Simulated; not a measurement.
# Strain and the gap of AlP (zincblende)

AlP built on the zincblende prototype, relaxed with r2SCAN. The symmetry is F-43m (No. 216, cubic); conventional cell a = 5.479 Å, 20.55 Å³ an atom. Al has 4 P at 2.37 Å; P has 4 Al at 2.37 Å.

The axes x, y and z are those of this cell:
```yaml
crystal:
  lattice:
    - [0.00000, 2.73926, 2.73926]
    - [2.73926, 0.00000, 2.73926]
    - [2.73926, 2.73926, 0.00000]
  atoms:
    - { symbol: Al, position: [0.00000, 0.00000, 0.00000] }
    - { symbol: P, position: [0.25000, 0.25000, 0.25000] }
```

Unstrained: PBE gives an indirect gap of 1.602 eV, from Γ to X; the least direct gap is 3.221 eV at Γ. With r2SCAN the valence top lies at Γ and the conduction bottom at X, 1.927 eV higher; the smallest vertical gap, at Γ, is 3.908 eV. With HSE06 the valence top lies at Γ and the conduction bottom at X, 2.285 eV higher; the smallest vertical gap, at Γ, is 4.157 eV. Meshes: PBE 8×8×8, r2SCAN 8×8×8, HSE06 6×6×6. Strains are changes of length per length, and xy shears are angles. After each strain the atoms were relaxed again with r2SCAN within the symmetry that the strain leaves, so tilts or polar shifts that break it weren't tested; points keep the names that they have in the unstrained zone. No spin polarisation and no zero-point or thermal motion.

Changes of the least gap in eV (an overlap counts as a negative gap):

| strain | volume change (%) | space group | PBE | r2SCAN | HSE06 | energy rise, r2SCAN (meV/atom) |
| --- | --- | --- | --- | --- | --- | --- |
| xy shear, engineering strain (angle) -0.5 % | 0.0 | Imm2 | -0.022 | -0.023 | -0.022 | 0.1 |
| isotropic +3.17 % on every length | +9.8 | F-43m | +0.165 | +0.150 | +0.158 | 47.6 |
| uniaxial -3.75 % along x | -3.7 | I-4m2 | -0.323 | -0.332 | -0.332 | 12.6 |

Xy shear, engineering strain (angle) -0.5 %. HSE06: the gap goes from 2.285 to 2.263 eV (-0.022 eV); with r2SCAN the top three valence levels at Γ, degenerate before, become 1+1+1 from the top over 42 meV. Stress change with r2SCAN, compression positive: xx 0.00, yy 0.00, zz 0.00, xy +0.33 GPa.

Isotropic +3.17 % on every length. HSE06: the gap goes from 2.285 to 2.443 eV (+0.158 eV). Stress change with r2SCAN, compression positive: xx -6.99, yy -6.99, zz -6.99 GPa. For HSE06, dE_g/d ln V = 1.7 eV over this step.

Uniaxial -3.75 % along x, other directions held. HSE06: the gap goes from 2.285 to 1.953 eV (-0.332 eV); with r2SCAN the top three valence levels at Γ, degenerate before, become 1+2 from the top over 182 meV. Stress change with r2SCAN, compression positive: xx +5.27, yy +2.88, zz +2.88 GPa.

The meshes of the hybrids are coarse, so their gaps aren't converged to the digits shown.

The splittings at Γ are without spin-orbit coupling, which regroups them where it is of like size or larger.

Wall time of the runs with 2 atoms in the input: PBE single point (4 runs), 0.7 to 1.5 s each on 2 to 4 threads; r2SCAN single point (4 runs), 1.3 to 3 s each on 2 to 4 threads; HSE06 single point (4 runs), 13 to 28 s each on 2 to 4 threads, plus one NVIDIA H100 GPU for one of the runs. They ran on 2 to 4 threads of AMD EPYC 7R13 (Zen 3), where recorded, plus one NVIDIA H100 GPU for one of the runs. The times give a sense of scale, and aren't a controlled comparison. Some hosts were shared, so the times are rough. The program was a development build.
